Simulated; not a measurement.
A crystal relaxed with r2SCAN has space group Fm-3m (No. 225) and a = 5.547 Å.

```tsv
atom	site	x	y	z
Xx	4a	0.0000	0.0000	0.0000
F	8c	0.2500	0.7500	0.7500
```

r2SCAN gives a direct gap of 1.50 eV at Γ. The HSE06 gap is direct at Γ: 2.90 eV. The PBE gap is direct at Γ: 0.94 eV. Meshes: r2SCAN 8×8×8, HSE06 6×6×6, PBE 8×8×8. r2SCAN's ε∞ is 3.4 in all directions.

Q: Which element is Xx?
A. Mg
B. Zn
C. Hg
D. Cd

A: C. Xx is Hg: HgF₂ in the fluorite structure. Around Hg lie 8 F at 2.40 Å; around F lie 4 Hg at 2.40 Å.

Spin-unpolarised throughout; all numbers are computed.

Spin-orbit coupling is left out; in compounds of Pb, Bi, Tl or Hg it can lower a gap by up to about 1 eV, split its edges or invert the bands.

The meshes of the hybrids are coarse, so their gaps aren't converged to the digits shown.

Timing: 8 timed runs behind this (inputs of 3 atoms) took 1.8 to 90 s of wall time each (median 20 s), on 2 threads of Arm Neoverse N1. The hosts were shared with other jobs. The program was a development build.
